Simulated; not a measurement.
The cell is CaClI (Janus 2H monolayer); cell and atoms were relaxed with r2SCAN. The sheet's in-plane cell has a = 4.145 Å, b = 4.145 Å (γ = 120.0°), and its outermost atoms lie 3.54 Å apart along the normal. Around Ca lie 3 Cl at 2.82 Å and 3 I at 3.14 Å; around Cl lie 3 Ca at 2.82 Å; around I lie 3 Ca at 3.14 Å.

```
Ca Cl I
1.0
     4.14526    0.00000    0.00000
    -2.07263    3.58990    0.00000
     0.00000    0.00000   31.21177
Ca Cl I
1 1 1
Direct
  0.33333 0.66667 0.29411
  0.66667 0.33333 0.34216
  0.66667 0.33333 0.22878
```
Two periodic directions, a and b.

The questions ask for values computed with a plane-wave code on this geometry. (Calculated; non-magnetic; the phase may be known or hypothetical.)

Given (12×12×1 mesh): PBE gives an indirect gap of 3.06 eV, from Γ to M; the least direct gap is 3.64 eV at M.

(1) How does the gap change from PBE to LDA (12×12×1)?

(2) How does the gap change from PBE to r2SCAN (12×12×1)?

(3) Estimate the gap with HSE06 on 6×6×1.

(4) What do these levels agree on?

Results:

(1) With LDA the valence top lies at Γ and the conduction bottom at M, 2.87 eV higher; the smallest vertical gap, at M, is 3.46 eV. The gap differs by -0.19 eV from PBE's.

(2) The r2SCAN gap is indirect, 3.42 eV (Γ to M), below the direct gap of 4.02 eV at M. The gap differs by +0.36 eV from PBE's.

(3) HSE06 gives an indirect gap of 4.06 eV, from Γ to M; the least direct gap is 4.60 eV at Γ. The gap differs by +1.00 eV from PBE's.

(4) r2SCAN covers 36 % of the step from PBE to HSE06, while HSE06 needs about 13 times r2SCAN's rough cost (on a coarser mesh). All these functionals give a gap of the same kind, indirect.

The meshes of the hybrids are coarse, so their gaps aren't converged to the digits shown.

Time and hardware: 8 timed runs behind this (inputs of 3 atoms) took 12 s to 6.8 min of wall time each (median 65 s), on 4 threads of Intel Xeon at 2.5 GHz (Skylake/Cascade Lake). For example: LDA single point, 12 s; PBE band structure, 18 s; r2SCAN single point, 30 s; PBE relaxation, 68 s; r2SCAN relaxation, 69 s; HSE06 single point, 6.8 min. The times give a sense of scale, and aren't a controlled comparison. The hosts were shared with other jobs. The program was a development build.
